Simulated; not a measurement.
Computed with DFT PBE, scalar-relativistic, plane waves, PAW. All cells share a 420 eV cutoff and Γ-centred k meshes spaced about 0.3 Å⁻¹ or finer (0.25 for metals, 2π included). No spin polarisation.

This relaxed Ge3P5 cell comes from a structure search over trial cells.

```xyz
8
Lattice="3.6074 2.0828 3.1643 -3.6074 2.0828 3.1643 0.0000 -4.1655 3.1643" Properties=species:S:1:pos:R:3 pbc="T T T"
Ge    1.8368    1.0605    4.1012
Ge   -1.8368    1.0605    4.1012
Ge    0.0000   -2.1210    4.1012
P     0.0000    2.2065    5.3388
P     0.0000    0.0000    2.2514
P     0.0000    0.0000    7.3996
P     1.9109   -1.1032    5.3388
P    -1.9109   -1.1032    5.3388
```

Problem. Does it survive phonon and random-displacement tests?

Solution. As far as tested, yes. The phonons at Γ show no imaginary mode. (Phonon run: 6×6×6 k mesh, Gaussian smearing of 0.10 eV.) After random moves of the atoms it relaxes back. Other q points weren't tested. The optical modes at Γ run from 88 to 361 cm⁻¹. Ge is surrounded by 3 P at 2.43–2.49 Å and 3 P at 2.78–2.81 Å; P on a site of symmetry m is surrounded by 1 P at 2.25 Å, 2 Ge at 2.49 Å and 2 Ge at 2.78 Å; P on a site of symmetry 3m is surrounded by 3 Ge at 2.43 Å and 3 Ge at 2.81 Å; P on a second site of symmetry 3m has 3 P at 2.25 Å.

An odd number of electrons in the primitive cell allows no gap without spin; a larger cell or a magnetic state could open one. Phonons of metals hang on the k mesh and the smearing.

Wall time of the runs, where recorded: PBE cell relaxation (8 atoms), 95 s on one thread; PBE phonon run, 3.5 min on 3 threads. They ran on Intel Xeon Platinum 8488C (Sapphire Rapids). Launch command of the longer: `dft run input.yaml --threads 3 --pin off --max-ram 7680MiB --backend cpu --events-out ev --progress --plain --runs-dir out`. Each time covers all that its run computed. The hosts were shared, and the program was a development build.
